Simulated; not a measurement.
Method: DFT PBE, scalar-relativistic, plane waves, PAW. Cutoff 420 eV, Γ-centred meshes of about 0.25 Å⁻¹ or finer for metals and 0.3 Å⁻¹ for insulators (2π included), Gaussian smearing. No spin polarisation.

All energies are static (0 K, no zero-point motion).

Two relaxed structures of BeZn2Te3:

A.

Space group Cmc2_1 (No. 36). a = 12.694 Å, b = 7.334 Å, c = 6.963 Å, α = 90.00°, β = 90.00°, γ = 90.00°
```csv
atom,site,symmetry,x,y,z
Be,4a,m..,0.5000,0.6597,0.0016
Zn,8b,1,0.3368,0.1692,0.9988
Te,4a,m..,0.5000,0.3530,0.1446
Te,8b,1,0.3432,0.8225,0.1157
```

B.

Space group P3m1 (No. 156). a = 4.251 Å, b = 4.251 Å, c = 10.434 Å, α = 90.00°, β = 90.00°, γ = 120.00°
```csv
atom,site,symmetry,x,y,z
Be,1a,3m.,0.0000,0.0000,0.0005
Zn,1c,3m.,0.6667,0.3333,0.3274
Zn,1b,3m.,0.3333,0.6667,0.6747
Te,1a,3m.,0.0000,0.0000,0.2351
Te,1b,3m.,0.3333,0.6667,0.9303
Te,1c,3m.,0.6667,0.3333,0.5820
```

Task: Which form is favoured at zero pressure, and by what margin per atom?

Result: A is lower, by 20 meV/atom. A has Be and Zn ordered on wurtzite sites, space group Cmc2_1 (No. 36), 27.0 Å³/atom and a gap of 1.75 eV on its mesh; B has Be and Zn ordered on zinc blende sites, space group P3m1 (No. 156), 27.2 Å³/atom and a gap of 1.61 eV. Counting Te atoms around Be and Zn (those within 1.25 times the shortest such distance or 1.15 times the sum of covalent radii, 1.27 where that leaves under three), A and B both have Be 4, Zn 4. Both come from trial cells of a structure search.

These runs have no spin–orbit coupling, which can matter for Te. Kohn–Sham gaps at this level usually fall short of measured ones. The missing spin–orbit coupling can work the other way here. With atoms moved at random, A came back. B had no clear such test and can be a saddle point.

Run times: of two of the runs behind this (PBE cell relaxation; inputs of 6 to 12 atoms), the shorter took 2 min of wall time and the longer 5.6 min, on one thread of Intel Xeon at 2.5 GHz (Skylake/Cascade Lake). Launch command: `dft run input.yaml --threads 1 --pin off --max-ram 2560MiB --backend cpu --events-out ev --progress --plain --runs-dir out`. The hosts were shared with other jobs. The program was a development build.
